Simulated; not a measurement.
Molecular dynamics on a 2×2×2 supercell (16 atoms) of CdTe (rocksalt), relaxed with r2SCAN. Forces come from PBEsol: Langevin thermostat and barostat (NPT), 2200 K, steps of 2 fs. Spin polarisation is off, nuclei are classical, and the run is far too short for thermal averages. The structure comes from a prototype and may be hypothetical.

```yaml
crystal:
  lattice:
    - [0.0, 6.0887113499, 6.0887113499]
    - [6.0887113499, 0.0, 6.0887113499]
    - [6.0887113499, 6.0887113499, 0.0]
  atoms:
    - { symbol: Cd, position: [0.0, 0.0, 0.0] }
    - { symbol: Te, position: [0.25, 0.25, 0.25] }
    - { symbol: Cd, position: [0.0, 0.0, 0.5] }
    - { symbol: Te, position: [0.25, 0.25, 0.75] }
    - { symbol: Cd, position: [0.0, 0.5, 0.0] }
    - { symbol: Te, position: [0.25, 0.75, 0.25] }
    - { symbol: Cd, position: [0.0, 0.5, 0.5] }
    - { symbol: Te, position: [0.25, 0.75, 0.75] }
    - { symbol: Cd, position: [0.5, 0.0, 0.0] }
    - { symbol: Te, position: [0.75, 0.25, 0.25] }
    - { symbol: Cd, position: [0.5, 0.0, 0.5] }
    - { symbol: Te, position: [0.75, 0.25, 0.75] }
    - { symbol: Cd, position: [0.5, 0.5, 0.0] }
    - { symbol: Te, position: [0.75, 0.75, 0.25] }
    - { symbol: Cd, position: [0.5, 0.5, 0.5] }
    - { symbol: Te, position: [0.75, 0.75, 0.75] }
kpoints:
  mp_grid: { grid: [2, 2, 2] }
hamiltonian:
  xc: pbesol
scf:
  occupations: { method: fermi_dirac, width: 0.19 }
md:
  ensemble: npt_langevin
  temperature: 2200
  timestep: 2.0
  n_steps: 40
  initial_velocities: maxwell_boltzmann
  seed: 32
```

Run as `dft run input.yaml --threads 4 --pin off --max-ram 3686MiB --backend cpu --events-out ev --progress --plain --runs-dir out`. It ended after 7.6 min on 4 threads of Arm Neoverse N1, with other jobs on the host, load about 0.9 per core; peak host memory 2.4 GiB.

```tsv
step	t (fs)	T (K)	free energy F from step 0 (meV/atom)	kinetic energy (meV/atom)	pressure (GPa)	volume (Å³/atom)	largest force (eV/Å)
0	0	2062	0.0	266.6	-0.37	28.22	0.00
1	2	1908	0.2	246.7	-0.45	28.22	0.06
2	4	2100	1.0	271.5	-0.35	28.23	0.13
3	6	1903	2.2	246.0	-0.44	28.24	0.20
4	8	1983	3.8	256.4	-0.38	28.25	0.27
5	10	2126	5.8	274.9	-0.28	28.26	0.35
6	12	2110	8.3	272.8	-0.23	28.26	0.44
7	14	1908	11.2	246.6	-0.27	28.27	0.53
8	16	1908	14.4	246.6	-0.21	28.28	0.63
9	18	1914	18.0	247.4	-0.13	28.28	0.75
10	20	1761	22.0	227.7	-0.12	28.29	0.89
11	22	1685	26.2	217.8	-0.06	28.29	1.02
12	24	1648	30.7	213.0	0.01	28.31	1.16
13	26	1574	35.3	203.5	0.06	28.32	1.31
14	28	1682	40.1	217.4	0.22	28.33	1.46
15	30	1704	45.1	220.3	0.33	28.34	1.62
16	32	1743	50.2	225.3	0.46	28.36	1.78
17	34	1572	55.1	203.1	0.47	28.37	1.94
18	36	1701	59.9	219.9	0.63	28.39	2.06
19	38	1800	64.8	232.7	0.80	28.40	2.18
20	40	1913	69.5	247.3	0.98	28.41	2.25
21	42	1983	74.0	256.3	1.13	28.42	2.29
22	44	1773	78.6	229.2	1.15	28.43	2.32
23	46	1801	83.2	232.9	1.26	28.45	2.33
24	48	1810	87.3	234.0	1.35	28.47	2.32
25	50	1665	91.1	215.2	1.37	28.49	2.31
26	52	1641	94.4	212.1	1.41	28.52	2.28
```

The temperature starts at 2062 K, is lowest at step 17 (1572 K, 34 fs) and ends at 1641 K. The thermostat hasn't had time to restore it. The job's limit cut the run after 26 of 40 steps.

Positions (Å) and forces (eV/Å) at step 26:
```
cell (Å): 0.000 6.111 6.111; 6.111 0.000 6.111; 6.111 6.111 0.000
Cd   0.097  -0.148   0.043     0.019   0.190  -0.515
Te   3.157   2.938   3.070     0.285   0.294   0.509
Cd   2.959   3.384   0.214     0.152  -0.771  -0.290
Te   6.054   6.202   3.030     0.136  -0.513  -0.520
Cd   2.985  -0.118   3.021     0.178  -0.027   0.207
Te   5.892   2.961   6.290     1.070   0.282  -0.220
Cd   6.135   3.134   3.071     0.203  -0.342   0.101
Te   9.012   6.129   6.272    -0.125  -0.820  -0.886
Cd   0.240   2.960   3.306    -0.304   0.487  -0.754
Te   3.134   6.525   6.310    -0.149  -0.085  -0.357
Cd   2.916   6.231   3.070     0.507  -1.415   0.468
Te   6.214   9.209   6.036     0.024   0.139   0.599
Cd   3.212   2.768   6.076    -0.915   0.726  -0.177
Te   6.303   6.086   9.152    -1.102  -0.257   0.341
Cd   5.918   5.942   5.733     0.153  -0.123   1.058
Te   9.124   8.844   8.977    -0.132   2.237   0.436
```
